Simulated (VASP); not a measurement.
Crystal: RuN.

```
Ru N
1.0
     0.00000    2.44744    2.44744
     2.44744    0.00000    2.44744
     2.44744    2.44744    0.00000
Ru N
1 1
Cartesian
  0.0000 0.0000 0.0000
  1.2237 1.2237 1.2237
```

The cell comes from a database or a generator and needn't be the stable form of this composition.

Base run:

- Program: VASP 6.6.1
- Functional: r2SCAN
- Potentials or basis: VASP PAW PBE potentials, release 64 (Ru_pv, N)
- Cutoff: 520 eV
- k mesh: 7 × 7 × 7
- Occupations: gaussian, width 0.05 eV
- Spin: collinear spin, ferromagnetic start
- Starting moments: [1.0, 0.0] μB
- Hubbard terms: Ru d U = 3 eV

Its results: pressure -36.8 GPa.

Question: The run is repeated on the same cell with these changes: hubbard terms from Ru d U = 3 eV to Ru d U = 2 eV; fixed moment from none to 3 μB. What comes out?

Answer: Pressure -13.7 GPa; site moments Ru +2.70; N +0.15 μB.

Caveats: the PAW data sets were made with another functional, which shifts forces and pressure a little; the pressure on the cell as given is tens of GPa (some runs); the moment is held away from its start (some runs); the total moment is fixed, so each spin has its own Fermi level (some runs).

Of two timed runs behind this (r2SCAN+U single point; inputs of 2 atoms), the shorter took 69 s of wall time and the longer 80 s, on one MPI rank of Intel Xeon Platinum 8375C (Ice Lake). Launch command: `mpirun -np 1 vasp_std > vasp.out`. The hosts were shared with other jobs, which can slow a run.
